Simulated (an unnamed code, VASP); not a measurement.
## AlO2 in VASP and in the unnamed code

Contents of INCAR:

```
SYSTEM = AlO2
ALGO = Normal
EDIFF = 1E-6
ENCUT = 520
GGA = PE
ISIF = 2
ISMEAR = 0
LASPH = .TRUE.
LCHARG = .TRUE.
LELF = .TRUE.
LREAL = .FALSE.
LVHAR = .TRUE.
LWAVE = .FALSE.
NBANDS = 14
NELM = 80
PREC = Accurate
SIGMA = 0.1
```

File KPOINTS:

```
k-points
0
G
  6 6 4
  0 0 0
```

Contents of POSCAR:

```
AlO2
1.0
    2.8029811100      0.0000000000      0.0000000000
   -1.4014905600      2.4274528500      0.0000000000
    0.0000000000      0.0000000000      5.5938117000
Al O
1 2
Direct
    0.3333333300      0.6666666700      0.5000000000
    0.0000000000      0.0000000000      0.3923306700
    0.0000000000      0.0000000000      0.6076693300
```

Input for the unnamed code:

```yaml
crystal:
  lattice:
    - [2.80298111, 0.0, 0.0]
    - [-1.40149056, 2.42745285, 0.0]
    - [0.0, 0.0, 5.5938117]
  atoms:
    - { symbol: Al, position: [0.33333333, 0.66666667, 0.5] }
    - { symbol: O, position: [0.0, 0.0, 0.39233067] }
    - { symbol: O, position: [0.0, 0.0, 0.60766933] }
basis:
  ecutwfc: 420
kpoints:
  mp_grid: { grid: [6, 6, 4] }
hamiltonian:
  xc: pbe
scf:
  occupations: { method: gaussian, width: 0.1 }
  lower_state_search: "off"
output:
  forces: true
  stress: true
  eigenvalues: true
```

Alike in both runs: task single point; functional PBE; k mesh 6 × 6 × 4; occupations gaussian, width 0.1 eV; no spin polarisation.

|  | VASP | unnamed code |
| --- | --- | --- |
| version | VASP 6.6.1 | unnamed code |
| potentials or method | VASP PAW PBE potentials, release 64 (Al, O) | scalar-relativistic, plane waves, PAW |
| plane-wave cutoff (eV) | 520 | 420 |
| valence electrons in the cell | 15 | 15 |

```tsv
	VASP	unnamed code	unnamed code less VASP
gap on the k mesh at the Fermi level (eV)	none	none	-
rms of the force components (eV/Å)	11.887	11.130	-0.7579
```

Atom by atom the forces differ by 0.758 eV/Å (rms over components). A gap of «none» marks a metal or a gap that the smearing closes.

Caveats: the k mesh is coarse (spacing up to 0.43 Å⁻¹), so the values aren't converged; the standard files for N, O and F lose accuracy on very short bonds; an odd number of electrons without spin polarisation forces a metal; a magnetic or distorted state may lie lower.

Time and hardware:

- unnamed code: 1.3 s of wall time on 1 thread of an Arm Neoverse V1, started by `dft run input.yaml --threads 1 --pin off --max-ram 2048MiB --backend cpu --events-out ev --progress --plain --runs-dir out`.

Each run was timed once on a shared host, so it is rough. A time includes anything else that the run computed. The unnamed code was a development build.
